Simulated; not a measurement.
This is a field-response calculation (clamped ions) with the program on CaTiO3 in the cubic perovskite structure; the level of theory is r2SCAN. The cell was relaxed with r2SCAN and then strained (uniaxial -2.0 % along z, other directions held), with the atoms relaxed again with r2SCAN; k points keep the names of the unstrained zone.

```yaml
crystal:
  lattice:
    - [3.8520182937, 0.0, 0.0]
    - [0.0, 3.8520182937, 0.0]
    - [0.0, 0.0, 3.7749779278]
  atoms:
    - { symbol: Ca, position: [0.0, 0.0, 0.0] }
    - { symbol: Ti, position: [0.5, 0.5, 0.5] }
    - { symbol: O, position: [0.5, 0.5, 0.0] }
    - { symbol: O, position: [0.5, 0.0, 0.5] }
    - { symbol: O, position: [0.0, 0.5, 0.5] }
kpoints:
  mp_grid: { grid: [6, 6, 6] }
hamiltonian:
  xc: r2scan
scf:
  occupations: { method: fixed }
dielectric: {}
```

Some lines of the output have been replaced by numbered gaps.
```
Pseudopotential: Ca, paw, valence charge 10, recommended cutoff 500 eV (meta_gga)
Pseudopotential: Ti, paw, valence charge 12, recommended cutoff 500 eV (meta_gga)
Pseudopotential: O, paw, valence charge 6, recommended cutoff 500 eV (meta_gga)
Functional definition: r2SCAN
Crystal: 5 atoms, lattice volume = 56.013 Å³
Basis set: ecut = 500 eV, 1385 PW (Γ)
Bands: 25, of which v1, the nominal top of the filled ones, is band 20 counted from 1 (19 counted from 0)
Symmetry: 16 space group operations
k-points: 80 of 216 (irreducible under 2 space group operations, time reversal used)
Free energy (F): -6040.884568 eV
Fermi energy:    9.418554 eV
--- Dielectric response (ions clamped): 3 representative field directions + reference, inside a basis on a mesh of 512 k-points ---
  ε∞ (high-frequency dielectric tensor):
[1]
  Born effective charges Z* (e; rows j = field, columns β = displacement):
    site 0:
[2]
    site 1:
[3]
    site 2:
[4]
    site 3:
[5]
    site 4:
[6]
  ε∞ is read to err by 1.8e-2, Z* by 3.0e-2 e
```

Task: Fill in the blanks. They hold ε∞ (with the ionic part, where printed), the Born charges.

Result:
```
[1]
        5.512855     0.000000     0.000000
        0.000000     5.512855     0.000000
        0.000000     0.000000     5.628520
[2]
         2.53673    0.00000    0.00000
         0.00000    2.53673    0.00000
         0.00000    0.00000    2.53609
[3]
         6.93567    0.00000    0.00000
         0.00000    6.93567    0.00000
         0.00000    0.00000    7.31782
[4]
        -1.94598    0.00000    0.00000
         0.00000   -1.94598    0.00000
         0.00000    0.00000   -5.87936
[5]
        -1.98914    0.00000    0.00000
         0.00000   -5.53727    0.00000
         0.00000    0.00000   -1.98727
[6]
        -5.53727    0.00000    0.00000
         0.00000   -1.98914    0.00000
         0.00000    0.00000   -1.98727
```

The clamped-ion dielectric constant comes out as 5.51 along x and y, 5.63 along z. Born charges, averaged over directions: Ca +2.54, Ti +7.06, O -3.26 to -3.17 e. The program notes that the ground state's band table doesn't vouch for all the bands that the response reads.

Task: It ran on 1 × NVIDIA H100 80GB HBM3 with 2 threads of AMD EPYC 7R13 Processor (Zen 3), with other jobs on the host, load about 0.6 per core. About how long did it take, and how much host memory at the peak?

Result: About 37 s, with a peak of 1.9 GiB.

Spin-unpolarised throughout. Whether this structure exists isn't addressed.
